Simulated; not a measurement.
**Stability checks on a candidate for AlGa₅Sb₆**

The cell was found from a structure generator's guess, not taken from experiment.

The calculation used DFT PBE, scalar-relativistic, plane waves, PAW. The final run on the 12-atom cell used 420 eV, a Γ-centred 8×8×2 mesh, 0.10 eV smearing and no spin polarisation.

```yaml
crystal:
  lattice:
    - [4.39824, 0.00000, 0.00000]
    - [0.00000, 4.39824, 0.00000]
    - [0.00000, 0.00000, 18.63138]
  atoms:
    - { symbol: Al, position: [0.00000, 0.00000, 0.00000] }
    - { symbol: Ga, position: [0.00000, 0.00000, 0.66656] }
    - { symbol: Ga, position: [0.50000, 0.50000, 0.83303] }
    - { symbol: Ga, position: [0.50000, 0.50000, 0.16697] }
    - { symbol: Ga, position: [0.00000, 0.00000, 0.33344] }
    - { symbol: Ga, position: [0.50000, 0.50000, 0.50000] }
    - { symbol: Sb, position: [0.50000, 0.00000, 0.74980] }
    - { symbol: Sb, position: [0.00000, 0.50000, 0.91654] }
    - { symbol: Sb, position: [0.50000, 0.00000, 0.08346] }
    - { symbol: Sb, position: [0.00000, 0.50000, 0.25020] }
    - { symbol: Sb, position: [0.50000, 0.00000, 0.41672] }
    - { symbol: Sb, position: [0.00000, 0.50000, 0.58328] }
```

Formation energies are uncorrected and refer to the elements' standard structures at the same level.

Problem. These tests were run: energy against the elements; random kick, then relaxation without symmetry; phonons at Γ. What do they show?

Solution.

| test | result |
| --- | --- |
| energy against the elements | −0.17 eV/atom |
| random kick, then relaxation without symmetry | returns |
| phonons at Γ | lowest optical mode 39 cm⁻¹ |

It fails none of these tests. Whether a mixture of other phases lies lower isn't tested here. Phonons away from Γ weren't computed.

These runs have no spin–orbit coupling, which can matter for Sb. The kick test ran on a coarse mesh. The run for the phonons used an 8×8×2 k mesh and Fermi–Dirac smearing of 0.15 eV.

Wall-clock times, where recorded: PBE single point (12 atoms), 2 s; PBE cell relaxation (12 atoms), 26 s; PBE phonon run, 12 min. They ran on 4 threads of Intel Xeon 6975P-C (Granite Rapids). Launch command: `dft run input.yaml --threads 4 --pin off --max-ram 8192MiB --backend cpu --events-out ev --progress --plain --runs-dir out`. The times give a sense of scale, and aren't a controlled comparison. The hosts were shared with other jobs. The program was a development build.
